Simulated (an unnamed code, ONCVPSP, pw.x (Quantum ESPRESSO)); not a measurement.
**Th (bcc): variants of one ONCV potential in the solid**

- Element: Th
- Generator: ONCVPSP 4.0.1.1 (patched build)
- Type: optimised norm-conserving Vanderbilt (ONCV)
- Functional: PBE
- Relativity: scalar-relativistic
- Frozen core: [Xe] 4f14 5d10
- Valence charge: 12
- Reference configuration: 6s2 6p6 6d2 7s2
- Partial waves: 6s+7s: rc 2.90 bohr, ncon 4, nbas 9, qcut 3.5 1/bohr, 2 projectors; 6p: rc 2.70 bohr, ncon 4, nbas 8, qcut 5.3 1/bohr, 2 projectors, debl 0.7 Ha; 6d: rc 2.95 bohr, ncon 4, nbas 7, qcut 3.5 1/bohr, 2 projectors, debl 1.5 Ha; f scattering state at 0.15 Ha: rc 2.80 bohr, ncon 3, nbas 8, qcut 4.3 1/bohr, 2 projectors, debl 0.5 Ha
- Local potential: polynomial inside 1.85 bohr (lpopt 5, dvloc0 2 Ha)
- Core correction: polynomial model core, fcfact 0.55

In the p channel the program set the typed energies aside and used -0.857, 0.250 Ha. In the f channel the program set the typed energies aside and used -0.140, 0.360 Ha.

Crystal test: bcc Th in pw.x 7.5, no spin, 12³ k-points, Fermi–Dirac smearing 0.01 Ry, cutoffs set for each file from its atomic test. The reference is all-electron LAPW (unnamed code) with the same functional, mesh and smearing; V0 and B0 come from Birch–Murnaghan fits to the pressures at five volumes. Errors are pseudo minus all-electron; Δ is the rms difference of the E(V) curves that follow from these fits, minima aligned, over ±6 % about the mean V0. Mesh and smearing are coarse, so the numbers serve the comparison and aren't converged zero-temperature values; the lattice is a test structure that the element need not adopt.

All-electron: a0 = 4.029 Å (V0 = 32.69 Å³/atom), B0 = 58.8 GPa.

Base: The generator flags a localised state at positive energy (s at 45 eV). Atomic configuration tests: 1 of 4 tests not solved or not reliable.

1 further variants are left out: they gave no file fit for a test, a broken result, the same result as the base, or pressures whose basis-set error rivals the error shown.

```csv
change,cutoffs (Ry),pw.x,a0 (Å),a0 error (%),B0 error (%),Δ (meV/atom),mean pressure error (GPa)
base,50/200,converged; energies reset by the program,4.010,-0.47,-2.1,5.9,-0.79
"core correction Teter function, fcfact 5.5, rcfact 1.7",50/200,converged; energies reset by the program,4.012,-0.42,-3.1,5.3,-0.70
f: qcut 6.5,50/200,converged; energies reset by the program,4.022,-0.17,-0.7,2.2,-0.30
"p: ncon 3, nbas 7",50/200,converged; energies reset by the program,4.010,-0.47,-2.2,5.9,-0.79
```

(1) Give the row for: local potential polynomial inside 2.56 bohr (lpopt 5, dvloc0 2 Ha).

Answers

(1) pw.x: converged; energies reset by the program; mean pressure error (GPa): -0.63; a0 (Å): 4.014; a0 error (%): -0.37; B0 error (%): -1.4; Δ (meV/atom): 4.7.

Time and hardware: 5 of the runs behind this (ONCVPSP) took 7.5 to 7.6 s of wall time each (median 7.5 s), on one thread of Arm Neoverse N1. Launch command: `oncvpsp.x < Th.dat > Th.out`. The hosts were shared, so the times are rough.
